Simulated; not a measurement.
The calculation used an electronic-structure code, DFT PBE, scalar-relativistic, plane waves, PAW. All cells share a 420 eV cutoff and Γ-centred k meshes spaced at most about 0.3 Å⁻¹ (about 0.25 or finer for metals, 2π included). No spin polarisation in the final relaxations.

Each of these unrelaxed guesses is relaxed in cell and atoms within its symmetry. A guess keeps its type if space group and coordination stay and the shape of the cell changes little (axis ratios within about 15 %, angles within 6°); the volume may change.

1. BaBeC5

```
Ba Be C
1.0
     2.95837    1.70802    3.23938
    -2.95837    1.70802    3.23938
     0.00000   -3.41603    3.23938
Ba Be C
1 1 5
Cartesian
  0.0000 0.0000 0.0000
  0.0000 0.0000 4.8591
  0.0000 -1.7080 1.6197
  1.4792 0.8540 1.6197
  -1.4792 0.8540 1.6197
  0.0000 0.0000 6.2232
  0.0000 0.0000 3.4950
```

2. Sc3B2Sb

```
Sc B Sb
1.0
     4.36523    0.00000    0.00000
     0.00000    4.36523    0.00000
     0.00000    0.00000    6.50792
Sc B Sb
3 2 1
Direct
  0.50000 0.00000 0.84796
  0.00000 0.50000 0.84796
  0.50000 0.50000 0.73193
  0.50000 0.00000 0.57800
  0.00000 0.50000 0.57800
  0.00000 0.00000 0.18689
```

3. AlCdCl2

```
Al Cd Cl
1.0
    -2.03854    2.03854    5.07486
     2.03854   -2.03854    5.07486
     2.03854    2.03854   -5.07486
Al Cd Cl
1 1 2
Direct
  0.25000 0.75000 0.50000
  0.50000 0.50000 0.00000
  0.85838 0.35838 0.50000
  0.64162 0.14162 0.50000
```

4. Zn2Cd3Se5

```
Zn Cd Se
1.0
    -2.04697    2.04697   14.47430
     2.04697   -2.04697   14.47430
     2.04697    2.04697  -14.47430
Zn Cd Se
2 3 5
Direct
  0.60000 0.60000 0.00000
  0.40000 0.40000 0.00000
  0.20000 0.20000 0.00000
  0.80000 0.80000 0.00000
  0.00000 0.00000 0.00000
  0.15000 0.65000 0.50000
  0.75000 0.25000 0.50000
  0.35000 0.85000 0.50000
  0.95000 0.45000 0.50000
  0.55000 0.05000 0.50000
```

Q: Which keep their type?

A: Guess 4 keeps its type.

```csv
guess,kept,start group,end group,V start (Å³/atom),V end,"b/a and c/a, end over start",nearest neighbours start,nearest neighbours end
1,no,R-3m,R-3m,14.0,15.6,"1.00, 2.02","Ba 6, Be 2, C 1/4","Ba 8, Be 6, C 2/3"
2,no,P4mm,P4/mmm,20.7,18.9,-,"B 1, Sb 8, Sc 1/8","B 6, Sb 4, Sc 2/4"
3,no,I-4m2,I-4m2,21.1,26.1,"1.00, 1.84","Al 12, Cd 4, Cl 3","Al 12, Cd 4, Cl 6"
4,yes,I-4m2,I-4m2,24.3,27.1,"1.00, 1.01","Cd 4, Se 4, Zn 4","Cd 4, Se 4, Zn 4"
```

Neighbours count within 15 % of an atom's shortest distance; end groups are read at 0.02 Å (0.05 Å in metals).

Spin–orbit coupling, which can matter for Sb, is left out. In AlCdCl2 I-4m2 an odd number of electrons in the primitive cell allows no gap without spin; a larger cell or a magnetic state could open one. Cells relaxed within their symmetry can be saddle points.

In counts of neighbours, a slash parts the counts of unlike sites.

Cost: 4 of the runs behind this (PBE cell relaxation; inputs of 4 to 10 atoms) needed 2.1 to 19 min of wall time each, on 1 to 4 threads of AMD EPYC (Zen 3) or Intel Xeon at 2.5 GHz (Skylake/Cascade Lake). Launch command of the longest: `dft run input.yaml --threads 1 --pin off --max-ram 2560MiB --backend cpu --events-out ev --progress --plain --runs-dir out`. The hosts were shared, so the times are rough. The program was a development build.
